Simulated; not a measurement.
The calculation used an electronic-structure code, DFT PBE, scalar-relativistic, plane waves, PAW. Settings: cutoff 420 eV, Γ-centred meshes spaced at most about 0.3 Å⁻¹, and about 0.25 Å⁻¹ or finer for metals (2π included), Gaussian smearing. No spin polarisation.

Formation energies are uncorrected and refer to the elements' standard structures at the same level.

Temperature and zero-point effects are left out. The comparison covers the computed candidates alone. These runs have no spin–orbit coupling, which can matter for I. Kohn–Sham gaps at this level usually fall short of measured ones. The missing spin–orbit coupling can work the other way here. The reference form of I is held partly by dispersion forces, which this level lacks.

A search for SrAgI₃ gave 4 distinct relaxed structures. Coordination counts I atoms around Ag and Sr (those within 1.25 times the shortest such distance or 1.15 times the sum of covalent radii, 1.27 where that leaves under three; a plus sign parts nearer from farther groups; the shortest distance is added where it exceeds 1.18 times the sum of covalent radii). Cells relaxed within their symmetry can be saddle points.

Problem. Which structure of SrAgI₃ came out lowest?

Solution. The one with space group Cm (No. 8), reached from: RbInBr3 type (Cm). It has a = 8.952 Å, b = 8.675 Å, c = 8.607 Å, β = 117.8°, 59.1 Å³/atom, a gap of 2.79 eV on the mesh. Sr is surrounded by 5 I at 3.13–3.32 Å and 1 Ag at 4.04 Å; Ag has 3 I at 2.72–2.82 Å and 1 Sr at 4.04 Å; I on a site of symmetry 1 has 1 Ag at 2.82 Å and 2 Sr at 3.27–3.32 Å; I on a site of symmetry m has 1 Ag at 2.72 Å and 1 Sr at 3.13 Å. Its energy over the elements is −1.025 eV/atom. It lies below the elements, which doesn't yet make it stable against other compounds or structures. An observed structure of this formula, if there is one, may be missing.

```
CELL_PARAMETERS angstrom
4.47584 -4.33770 0.00000
4.47584 4.33770 0.00000
-4.01012 0.00000 7.61593
ATOMIC_POSITIONS crystal
Sr 0.86895 0.86895 0.24762
Ag 0.64637 0.64637 0.56237
I 0.43487 0.94824 0.38787
I 0.59714 0.59714 0.85127
I 0.94824 0.43487 0.38787
```

Problem. How much higher is the Pm-3m structure with 39.2 Å³/atom and coordination Sr 12 from 4.1 Å, Ag 6 (reached from: PrCrO3 type (Pm-3m))?

Solution. 251 meV/atom. It has the cubic perovskite type. It has no gap on its mesh.

Problem. How much higher is the P4/mmm structure with 40.9 Å³/atom and coordination Sr 4+8, Ag 4 (reached from: random cell)?

Solution. 0.40 eV/atom. It has no gap on its mesh.

Some types were kept out of the candidates beforehand, so the set may lack a known form.
